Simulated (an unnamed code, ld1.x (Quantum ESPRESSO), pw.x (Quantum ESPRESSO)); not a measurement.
# Equation-of-state test of one RRKJ potential (silicon (Si))

- Element: silicon
- Generator: ld1.x (Quantum ESPRESSO) 7.5
- Type: norm-conserving RRKJ (Kleinman–Bylander form)
- Functional: PBE
- Relativity: scalar-relativistic
- Frozen core: [Ne]
- Valence charge: 4
- Reference configuration: 3s2 3p1 (charge +1)
- Partial waves: 3s (bound): rc 1.55 bohr; 3p (bound): rc 1.85 bohr
- Local potential: all-electron potential smoothed inside 1.15 bohr (lloc = -1)
- Core correction: none
- rho0: 0.001

Atomic tests: cutoffs needed: 18 Ry and 25 Ry (the cutoffs (Ry, on a coarse ladder) from which the occupation-weighted sum of valence levels, in a spherical-Bessel basis at the reference potential, stays within 10 and 1 mRy of its value at 400 Ry); ghost test: no extra level below or beside the all-electron valence levels (s, p, d, f tested) (spherical-Bessel basis up to 400 Ry, 20 bohr box); largest excitation error: +94 meV (all-electron minus pseudo) for 3s1 3p0, out of 7 test configurations.

Crystal test: bcc Si in pw.x 7.5, no spin, 15³ k-points, Fermi–Dirac smearing 0.01 Ry, cutoffs 35/140 Ry. The reference is all-electron LAPW (unnamed code) with the same functional, mesh and smearing; V0 and B0 come from Birch–Murnaghan fits to the pressures at five volumes. Errors are pseudo minus all-electron; Δ is the rms difference of the E(V) curves that follow from these fits, minima aligned, over ±6 % about the mean V0. Mesh and smearing are coarse, so the numbers serve the comparison and aren't converged zero-temperature values; the lattice is a test structure that the element need not adopt.

| V (Å³/atom) | P all-electron (GPa) | P pseudo (GPa) |
| --- | --- | --- |
| 13.863 | 5.77 | 7.17 |
| 14.228 | 2.88 | 4.15 |
| 14.593 | 0.35 | 1.51 |
| 14.958 | -1.86 | -0.82 |
| 15.323 | -3.80 | -2.84 |

All-electron: a0 = 3.083 Å (V0 = 14.65 Å³/atom), B0 = 93.0 GPa.

Pseudopotential: mean pressure error (GPa): +1.17; a0 (Å): 3.095; a0 error (%): +0.40; B0 error (%): -0.5; Δ (meV/atom): 3.6.

Problem. At the middle volume, how do free energy and pressure move when the wave cutoff is lowered (ecutrho kept at four times it)?

Solution.

```tsv
cutoff (Ry)	shift of F (meV/atom)	shift of P (GPa)
16	+158.3	-2.47
21	+53.4	-0.71
28	+13.4	-0.20
```

The run at the middle volume (120 k-points, 6 iterations) took about 2.4 s on one core of a shared host (Neoverse-V1, 32 threads, 247 GiB, load 16).
